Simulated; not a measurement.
# Relaxing nickel (hcp)

These are results of an electronic-structure code, DFT, PBEsol, plane waves (420 eV) with PAW, scalar-relativistic, not measurements. The PAW files were generated under PBE, with cores re-solved for the functional.

k-point mesh 14×14×8, Fermi-Dirac smearing 0.1 eV, no spin polarisation. Cell and atoms relax.

Starting structure:

```yaml
crystal:
  lattice:
    - [2.491755966, 0.0, 0.0]
    - [-1.245877983, 2.1579239666, 0.0]
    - [0.0, 0.0, 4.0690374925]
  atoms:
    - { symbol: Ni, position: [0.3333333333, 0.6666666667, 0.25] }
    - { symbol: Ni, position: [0.6666666667, 0.3333333333, 0.75] }
hamiltonian:
  xc: pbesol
  pseudopotentials:
    kind: paw
    paw:
      Ni: "pseudopotentials/Ni.paw"
basis:
  ecutwfc: 420
  fft_grid_basis: typed
kpoints:
  mp_grid: { grid: [14, 14, 8], shift: [0, 0, 0] }
magnetization:
  spin_polarized: false
scf:
  occupations: { method: fermi_dirac, width: 0.1 }
relax:
  max_steps: 60
  f_tol: 0.01
  cell: {}
```

Problem. The pressure at the start is -10.5 GPa. By how much does the volume change?

Solution. From 10.94 to 10.39 Å³ per atom, -5.1 %. The final cell has a = 2.443 Å, c = 4.018 Å (c/a = 1.644).

Problem. How much energy does the relaxation gain?

Solution. 19.2 meV per atom.

Spin polarisation is off here; a magnetic state may lie lower.

Run time: the PBEsol relaxation behind this (2 atoms in its input) took 10 s (wall time) on 2 threads (processor not recorded). The program was a development build.
